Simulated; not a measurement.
## Is this ZnBr₂ structure a true minimum?

The structure comes from a generated guess, relaxed at this level; another structure or a mixture of phases may lie lower.

These are results of an electronic-structure code, DFT PBE, scalar-relativistic, plane waves, PAW, not measurements. Plane waves to 420 eV, a k mesh through Γ of 4×4×4 on the computed 12-atom cell and Gaussian smearing (0.02 eV); no spin polarisation.

The cell below (12 atoms, space group P2_1 (No. 4)) is relaxed within its symmetry.

```cif
data_structure
_symmetry_space_group_name_H-M 'P 1'
_symmetry_Int_Tables_number 1
_cell_length_a 7.8177
_cell_length_b 6.6182
_cell_length_c 7.8572
_cell_angle_alpha 90.000
_cell_angle_beta 98.969
_cell_angle_gamma 90.000
_cell_volume 401.55
loop_
_atom_site_label
_atom_site_type_symbol
_atom_site_fract_x
_atom_site_fract_y
_atom_site_fract_z
_atom_site_occupancy
Zn1 Zn 0.35916 0.27229 0.05473 1
Zn2 Zn 0.64084 0.77229 0.94527 1
Zn3 Zn 0.04341 0.97410 0.34832 1
Zn4 Zn 0.95659 0.47410 0.65168 1
Br1 Br 0.60217 0.50838 0.15023 1
Br2 Br 0.39783 0.00838 0.84976 1
Br3 Br 0.32905 0.12199 0.33536 1
Br4 Br 0.11771 0.49622 0.94463 1
Br5 Br 0.88229 0.99623 0.05537 1
Br6 Br 0.67095 0.62199 0.66464 1
Br7 Br 0.88257 0.12712 0.55696 1
Br8 Br 0.11743 0.62712 0.44304 1
```

For the test it was strained at random (σ = 1.5 % a component), the atoms were moved at random (σ = 0.15 Å), and all was relaxed again on a coarse 2×2×2 mesh (in the run’s order of axes) with 0.10 eV smearing, with no symmetry imposed.

Q: Is the structure stable against such a distortion?

A: It returns, within 1 meV/atom of the unmoved cell on that mesh and with the same symmetry when read at 0.1 Å (P1 at 0.01 Å, so small strains and shifts remain). No instability shows in this cell; modes of other wave vectors, which need another repeat, aren't tested.

Wall-clock times with 12 atoms in the input, where recorded: PBE single point, 2.9 s; PBE cell relaxation (2 runs), 20 to 46 s each. They ran on 4 threads of Arm Neoverse V2. Launch command: `dft run input.yaml --threads 4 --pin off --max-ram 8192MiB --backend cpu --events-out ev --progress --plain --runs-dir out`. The times give a sense of scale, and aren't a controlled comparison. The hosts were shared, and the program was a development build.
